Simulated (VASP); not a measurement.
Set up this calculation in VASP 6.6.1, as the native input.

* Task: single point
* Functional: PBE
* Potentials or basis: VASP PAW PBE potentials, release 64 (Al, O)
* Cutoff: 520 eV
* k mesh: 1 × 1 × 1
* Occupations: fermi-dirac, width 0.1 eV
* Spin: no spin polarisation
* Dipole correction: no
* Further INCAR settings: LREAL = Auto; ALGO = Normal; EDIFF = 1e-06; NBANDS = 64

The structure of Al27O lies in POSCAR:

```
Al27O
1.0
    8.5913470000      0.0000000000      0.0000000000
    0.0000000000      8.5913470000      0.0000000000
    0.0000000000      0.0000000000     17.0500000000
Al O
27 1
Direct
    0.0000000000      0.0000000000      0.0586510000
    0.3333333000      0.0000000000      0.0586510000
    0.6666667000      0.0000000000      0.0586510000
    0.0000000000      0.3333333000      0.0586510000
    0.3333333000      0.3333333000      0.0586510000
    0.6666667000      0.3333333000      0.0586510000
    0.0000000000      0.6666667000      0.0586510000
    0.3333333000      0.6666667000      0.0586510000
    0.6666667000      0.6666667000      0.0586510000
    0.1650733942      0.1712398695      0.1681761310
    0.4986224297      0.1689424070      0.1668112477
    0.8335193521      0.1710235201      0.1683765751
    0.1659451467      0.4990706660      0.1623850521
    0.5003173983      0.5036916308      0.1671055186
    0.8356377758      0.4992532804      0.1615761693
    0.1678765549      0.8336804369      0.1654769153
    0.4987120113      0.8296621517      0.1751402626
    0.8300515841      0.8327318874      0.1661094147
   -0.0012849562     -0.0141993448      0.2828269277
    0.2683754671     -0.1860906374      0.3210323155
    0.5050282813     -0.0014947689      0.3249321902
   -0.0204375060      0.2682371371      0.3444868144
    0.3077116152      0.3315451244      0.2996881115
    0.6756842515      0.3446097372      0.2896934500
   -0.0002784906      0.6617498861      0.2703477966
    0.4902078788      0.5930061547      0.3304420026
    0.7292294477      0.7972697931      0.3245000171
    0.4992949244      0.2038483636      0.2845570914
```

The cell was built by a generator and needn't be a form met in nature.

These files were run (other wordings do the same):

INCAR

```
PREC = Accurate
ENCUT = 520
EDIFF = 1E-6
ISMEAR = -1
SIGMA = 0.1
LREAL = Auto
LASPH = T
NELM = 100
ALGO = Normal
ISIF = 2
LWAVE = F
LCHARG = F
GGA = PE
NBANDS = 64
```

KPOINTS

```
regular mesh
0
Gamma
  1 1 1
```

Potentials or basis: VASP PAW PBE potentials, release 64 (Al, O).

Launch:

```bash
$ cat potpaw_PBE.64/Al/POTCAR potpaw_PBE.64/O/POTCAR > POTCAR
$ mpirun -np 1 vasp_gam > vasp.out
```

It gave:

```yaml
Largest_force: 0.384 eV/Å
Band_gap_on_the_k_mesh: none (metal or under the smearing width)
```

Caveat: an odd number of electrons without spin polarisation forces a metal; a magnetic or distorted state may lie lower.

It took 6.4 min on 1 thread of AMD EPYC 7R13 Processor (Zen 3), with other jobs on the host, peak memory 0.87 GiB.
